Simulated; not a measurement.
The system is PtRh.

```
Rh Pt
1.0
     0.00000    2.43486    2.43486
     2.43486    0.00000    2.43486
     2.43486    2.43486    0.00000
Rh Pt
1 1
Direct
  0.50000 0.50000 0.50000
  0.00000 0.00000 0.00000
```

The cell was built by a generator and needn't be a form met in nature.

| Property | Result |
| --- | --- |
| Program | unnamed code |
| Task | relaxation of cell and atoms |
| Functional | PBEsol |
| Potentials or basis | built-in PAW |
| Cutoff | 420 eV (not typed: the program's choice for these potentials) |
| k mesh | 9 × 9 × 9 |
| Occupations | fermi-dirac, width 0.05 eV |
| Spin | no spin polarisation |

At the start: volume 14.44 Å³/atom.

Problem. How do energy, volume and symmetry change on relaxing?

Solution. It ends after 7 steps and the volume is 16.53 Å³/atom (+14.5 %); space group Fm-3m (No. 225, to 0.05 Å).

Step by step:
| step | energy change (eV) | largest force (eV/Å) | volume (Å³) |
| --- | --- | --- | --- |
| 1 | 0.0000 | 0.0000 | 28.87 |
| 2 | -0.4625 | 0.0000 | 33.30 |
| 3 | -0.4637 | 0.0000 | 33.11 |
| 4 | -0.4638 | 0.0000 | 33.05 |
| 5 | -0.4662 | 0.0000 | 33.05 |
| 6 | -0.4662 | 0.0000 | 33.06 |
| 7 | -0.4662 | 0.0000 | 33.06 |

Final structure:
```xyz
2
Lattice="0.0000 2.5474 2.5474 2.5474 0.0000 2.5474 2.5474 2.5474 0.0000" Properties=species:S:1:pos:R:3 pbc="T T T"
Rh    2.5474    2.5474    2.5474
Pt    0.0000    0.0000    0.0000
```

Caveat: the plane-wave basis is chosen anew once the cell has moved, so the energies of steps on either side of that aren't comparable; the PAW data sets come from PBE, with cores solved anew for the run's functional, which leaves a small shift of forces and pressure.

Timing: the PBEsol cell relaxation behind this (2 atoms in its input) took 5.9 s of wall time on 2 threads of Arm Neoverse V1, with a peak memory of 0.32 GiB. Launch command: `dft run input.yaml --threads 2 --pin off --max-ram 5632MiB --backend cpu --events-out ev --progress --plain --runs-dir out`. The host was shared, so the time is rough. The program was a development build.
